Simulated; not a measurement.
An input:

```yaml
crystal:
  lattice:
    - [-2.8677202242, 2.8677202242, 2.8677202242]
    - [2.8677202242, -2.8677202242, 2.8677202242]
    - [2.8677202242, 2.8677202242, -2.8677202242]
  atoms:
    - { symbol: Rb, position: [0.0, 0.0, 0.0] }
hamiltonian:
  xc: r2scan50
  pseudopotentials:
    kind: paw
    paw:
      Rb: "pseudopotentials/Rb.paw"
basis:
  ecutwfc: 500
  fft_grid_basis: typed
kpoints:
  mp_grid: { grid: [4, 4, 4], shift: [0, 0, 0] }
magnetization:
  spin_polarized: false
scf:
  occupations: { method: fermi_dirac, width: 0.1 }
```

Output

```
Engine: dft, x86_64-unknown-linux-gnu
Pseudopotentials: kind: paw
Pseudopotential: Rb, paw, valence charge 9, recommended cutoff 500 eV (meta_gga) 
Functional definition: r2SCAN50
  parameter a = 0.5
  parameter k0 = 0.174
  parameter k1 = 0.065
  parameter a1 = 4.9479
  exchange = (1 - a)*r2scan_x(k0 = k0, k1 = k1, a1 = a1) + a*exact_x
  correlation = r2scan_c
Crystal: 1 atoms, lattice volume = 94.334 Å³
Basis set: ecut = 500 eV, 2347 PW (Γ), exchange–correlation on 160×160×160 points (64 copies of the dense FFT grid, shifted against one another)
Bands: 9, of which v1, the nominal top of the filled ones, is band 5 counted from 1 (4 counted from 0)
Symmetry: 48 space group operations
Space group: Im-3m (ITA 229), of the structure as read, at distance tolerance 4.6e-5 Å
k-points: 8 of 64
Non-local potential: Rb, projectors of the file, l = 0: 3, l = 1: 2, l = 2: 2
PAW form: soft (Blöchl's): semilocal exchange-correlation on the pseudo side does not see the compensation charge
PAW frozen core: Rb, regenerated for the run's functional, and the local potential with it (the file was generated under x = pbe(κ = 0.804, μ = 0.2195149727645171), c = pbe(β = 0.06672455060314922))
PAW one-centre angular grid: Rb, 302 points (default); XC on 160 Gauss nodes
Initial density: superposition of atomic densities (neutral atoms: chi_scale 0, normalization atom), corrected by the library's trained network
Initial wavefunctions: pseudopotential atomic-orbital guess
Functional: x = r2scan, c = r2scan; τ floored in thin density (d = 2e-4 eV/Å³), warm-up for x = 0.5 r2scan + 0.5 exact, c = r2scan; τ floored in thin density (d = 2e-4 eV/Å³)
SCF iter   1: F=—  HF=-3277.974312 eV  |F-HF|=—  |Δ(HF+E_count)|=         —  Δρ=2.79e-3  dr2=3.10e-3  dr2_τ=1.08e-3  ethr=1.77e-3  ⟨swp⟩=11.8  Hψ=468  notcnv=0
SCF iter   2: F=—  HF=-3277.976785 eV  |F-HF|=—  |Δ(HF+E_count)|=   2.47e-3  Δρ=1.46e-3  dr2=6.61e-4  dr2_τ=8.90e-5  ethr=3.44e-5  ⟨swp⟩=3.0  Hψ=175  notcnv=0
iter 3 solved again at ethr=1.99e-7 eV; its pass at ethr=7.35e-6 eV (dr2=1.79e-5 eV) is discarded
SCF iter   3: F=—  HF=-3277.978197 eV  |F-HF|=—  |Δ(HF+E_count)|=   1.41e-3  Δρ=1.88e-4  dr2=1.74e-5  dr2_τ=4.27e-6  ethr=1.99e-7  ⟨swp⟩=2.4  Hψ=270  notcnv=0
SCF iter   4: F=—  HF=-3277.978221 eV  |F-HF|=—  |Δ(HF+E_count)|=   2.47e-5  Δρ=1.77e-5  dr2=1.54e-7  dr2_τ=1.53e-7  ethr=1.93e-7  ⟨swp⟩=2.8  Hψ=118  notcnv=0
SCF iter   5: F=—  HF=-3277.978222 eV  |F-HF|=—  |Δ(HF+E_count)|=   4.36e-7  Δρ=4.27e-6  dr2=7.83e-9  dr2_τ=5.71e-9  ethr=1.72e-9  ⟨swp⟩=3.8  Hψ=157  notcnv=0
SCF iter   6: F=—  HF=-3277.978222 eV  |F-HF|=—  |Δ(HF+E_count)|=   1.04e-8  Δρ=1.96e-6  dr2=2.25e-9  dr2_τ=1.64e-9  ethr=8.69e-11  ⟨swp⟩=3.2  Hψ=153  notcnv=0
SCF iter   7: F=-3277.978222 eV  HF=-3277.978222 eV  |F-HF|=4.64e-11  |Δ(HF+E_count)|=   3.09e-9  Δρ=6.33e-7  dr2=2.26e-10  dr2_τ=2.63e-11  ethr=2.50e-11  ⟨swp⟩=3.0  Hψ=139  notcnv=0
SCF 1 converged in 7 iterations: F = -3277.978222 eV  dr2 = 2.26e-10
Initial density: handed on by an earlier stage of this run
Initial wavefunctions: those handed on with the density
Functional: x = 0.5 r2scan + 0.5 exact, c = r2scan; τ floored in thin density (d = 2e-4 eV/Å³)
Frozen-core exchange: fock
iter 1 solved again at ethr=8.97e-7 eV; its pass at ethr=1.00e-1 eV (dr2=8.08e-5 eV) is discarded
SCF iter   1: F=—  HF=-3277.363754 eV  |F-HF|=—  |Δ(HF+E_count)|=         —  Δρ=6.35e-4  dr2=1.91e-4  dr2_τ=3.05e-4  ethr=8.97e-7  ⟨swp⟩=7.6  Hψ=493  notcnv=0
SCF iter   2: F=—  HF=-3277.363549 eV  |F-HF|=—  |Δ(HF+E_count)|=   2.05e-4  Δρ=3.00e-4  dr2=1.23e-4  dr2_τ=1.10e-5  ethr=8.06e-7  ⟨swp⟩=3.2  Hψ=145  notcnv=0
SCF iter   3: F=—  HF=-3277.363548 eV  |F-HF|=—  |Δ(HF+E_count)|=   8.33e-7  Δρ=2.70e-5  dr2=1.12e-4  dr2_τ=1.94e-7  ethr=1.44e-7  ⟨swp⟩=2.5  Hψ=131  notcnv=0
SCF iter   4: F=—  HF=-3277.364552 eV  |F-HF|=—  |Δ(HF+E_count)|=   1.00e-3  Δρ=4.02e-5  dr2=4.27e-6  dr2_τ=7.25e-8  ethr=4.04e-9  ⟨swp⟩=4.8  Hψ=288  notcnv=0
SCF iter   5: F=—  HF=-3277.364550 eV  |F-HF|=—  |Δ(HF+E_count)|=   2.63e-6  Δρ=1.37e-5  dr2=3.28e-6  dr2_τ=6.58e-9  ethr=4.04e-9  ⟨swp⟩=3.5  Hψ=160  notcnv=0
SCF iter   6: F=-3277.364584 eV  HF=-3277.364584 eV  |F-HF|=9.27e-8  |Δ(HF+E_count)|=   3.47e-5  Δρ=7.61e-6  dr2=7.68e-8  dr2_τ=3.58e-9  ethr=7.39e-10  ⟨swp⟩=4.4  Hψ=232  notcnv=0
SCF 2 converged in 6 iterations: F = -3277.364584 eV  dr2 = 7.68e-8
hybrid outer 1: dexx = +1.364e-3 eV, tail = 1.00e-5 eV
Frozen-core exchange: fock
SCF iter   1: F=—  HF=-3277.364684 eV  |F-HF|=—  |Δ(HF+E_count)|=         —  Δρ=4.63e-5  dr2=3.62e-6  dr2_τ=9.12e-7  ethr=5.57e-7  ⟨swp⟩=4.1  Hψ=210  notcnv=0
SCF iter   2: F=—  HF=-3277.364684 eV  |F-HF|=—  |Δ(HF+E_count)|=   1.73e-7  Δρ=1.69e-5  dr2=2.70e-6  dr2_τ=1.10e-8  ethr=1.21e-8  ⟨swp⟩=2.8  Hψ=114  notcnv=0
SCF iter   3: F=—  HF=-3277.364684 eV  |F-HF|=—  |Δ(HF+E_count)|=   2.66e-7  Δρ=6.04e-6  dr2=2.80e-6  dr2_τ=9.36e-9  ethr=1.34e-9  ⟨swp⟩=3.4  Hψ=158  notcnv=0
SCF iter   4: F=—  HF=-3277.364704 eV  |F-HF|=—  |Δ(HF+E_count)|=   2.06e-5  Δρ=1.83e-5  dr2=4.84e-7  dr2_τ=4.47e-8  ethr=3.35e-10  ⟨swp⟩=4.1  Hψ=200  notcnv=0
iter 5 solved again at ethr=1.96e-11 eV; its pass at ethr=3.35e-10 eV (dr2=1.76e-9 eV) is discarded
SCF iter   5: F=-3277.364704 eV  HF=-3277.364704 eV  |F-HF|=1.74e-10  |Δ(HF+E_count)|=   2.43e-7  Δρ=1.69e-6  dr2=4.78e-8  dr2_τ=3.16e-9  ethr=1.96e-11  ⟨swp⟩=2.8  Hψ=326  notcnv=0  defer=1
SCF 3 converged in 5 iterations: F = -3277.364704 eV  dr2 = 4.78e-8
hybrid outer 2: dexx = +5.465e-7 eV, tail = 1.40e-7 eV, Δε = 1.14e-3 eV (about 1.23e-4 eV left of the loop's levels)
hybrid SCF converged: 2 outer / 11 inner (+7 warm-up), last move |dexx| = 5.47e-7 eV, tail = 1.40e-7 eV
Stability not checked: this state was not tested for a lower state beside it, because the functional holds exact exchange (a hybrid, or Hartree-Fock), whose exchange loop this test does not read (fock_operator; see scf.lower_state_search)
Free energy (F): -3277.364705 eV
Frozen-core exchange: fock
Harris-Foulkes:  -3277.364705 eV  (|F-HF|=1.74e-10)
Internal energy: -3277.312969 eV  (E = F + TS)
E sigma→0 (E₀):  -3277.338837 eV
Entropy (-TS):   -0.051736 eV (-51.736 meV/atom)
Fermi energy:    1.821223 eV
--- Per-component energies (eV) ---
  E_band       = -155.473050
  E_kinetic    = 191.050568
  E_local      = -714.059754  (includes V_loc(G=0)·N_el)
  E_nonlocal   = 172.109282
  E_hartree    = 201.366518
  E_xc         = -67.567339
  E_vxc        = -77.388486  (∫ρ·V_xc dr)
  E_exx        = -45.898227  (= α·E_x^exact, valence–valence)
  E_paw        = -2643.540789  (= ΣΔE_a)
  E_vpaw       = -40.615138  (= ΣTr[D̂ρ^β])
  E_aug_tail   = -0.000000  (compensation charges beyond the density's cutoff)
  E_vtau       = 2.494787  (kinetic-family band-sum trace: ∫τ·v_τ [+ j·A + Jᵃ·Aᵃ] dr)
  E_ewald      = -370.041100
  E_core_change = -0.732126  (= ΣΔE_core)
  E_smearing   = -0.051736  (= −TS)
  E_closure    = 0.000000  (closes the sum)
  Σ components = -3277.364705   (vs F -3277.364705, Δ=0.00e0)
--- Band table (eV; the first three rows and the last of 8) ---
  k-point 0: bands = ["-33.3892", "-14.8445", "-14.8445", "-14.8445", "-1.6394", "7.1898", "7.1898"]
  k-point 1: bands = ["-33.3872", "-14.8920", "-14.8590", "-14.8441", "-0.5088", "5.6157", "6.3742"]
  k-point 2: bands = ["-33.3852", "-14.9370", "-14.8737", "-14.8433", "2.8247", "3.1397", "5.8822"]
  k-point 7: bands = ["-33.3820", "-14.9075", "-14.9075", "-14.9075", "4.2807", "4.2807", "6.2021"]
  guard bands above this table: 2 of the run's 9 bands. The solve was not asked for them (output.publish_guard_bands: true or output.eigenvalues: true publishes all)
```

The run behind this took 4.2 s on 4 threads (processor not recorded). The program was a development build.
